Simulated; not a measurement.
The calculation used DFT PBE, scalar-relativistic, plane waves, PAW. All cells share a 420 eV cutoff and Γ-centred k meshes spaced at most about 0.3 Å⁻¹ (about 0.25 or finer for metals, 2π included). No spin polarisation.

These are static total energies at zero pressure.

Compare these two cells of HgPtSeF3, each relaxed at this level.

1. Space group Immm (No. 71), orthorhombic, a = 4.964 Å, b = 5.165 Å, c = 8.952 Å. Hg is surrounded by 4 F at 2.48–2.50 Å and 2 Se at 2.58 Å; Pt has 2 F at 1.98 Å, 2 Se at 2.48 Å and 2 F at 2.58 Å; Se has 2 Pt at 2.48 Å and 2 Hg at 2.58 Å; around F on a site of symmetry mm2 lie 1 Pt at 1.98 Å and 1 Hg at 2.50 Å; F on a site of symmetry mmm has 2 Hg at 2.48 Å and 2 Pt at 2.58 Å.

2. Space group P4mm (No. 99), tetragonal, a = 4.061 Å, c = 7.311 Å. Around Hg lie 4 Pt at 2.88 Å; Pt has 1 F at 1.98 Å, 1 Se at 2.27 Å and 4 Hg at 2.88 Å; Se has 4 F at 2.06 Å and 1 Pt at 2.27 Å; around F on a site of symmetry 2mm lie 2 Se at 2.06 Å; F on a site of symmetry 4mm is surrounded by 1 Pt at 1.98 Å.

Question: Which would you expect to be lower, and how large is the difference?

Answer: Cell 2 is lower, by 190 meV/atom. Cell 1 has space group Immm (No. 71), 19.1 Å³/atom and no gap on its mesh; cell 2 has space group P4mm (No. 99), 20.1 Å³/atom and no gap. The shortest distance is 1.98 Å (Pt–F) in cell 1 and 1.98 Å (Pt–F) in cell 2. Both come from invented guesses. The lowest form computed isn't among them: it has space group P1 (No. 1), 20.8 Å³/atom and lies 28 meV/atom below the best shown.

No dispersion correction is applied, so the spacing and binding between layers, chains or molecules are poorly described (P4mm), and this can change margins and order among such cells. These runs have no spin–orbit coupling, which can matter for Hg and Pt. In Immm, P4mm an odd number of electrons in the primitive cell allows no gap without spin; a larger cell or a magnetic state could open one. A magnetic state wasn't ruled out in cells without spin, among them Immm, P4mm. Cells relaxed within their symmetry can be saddle points. Some structure types and database cells were kept out of the candidates from the start, so a known form may be missing.
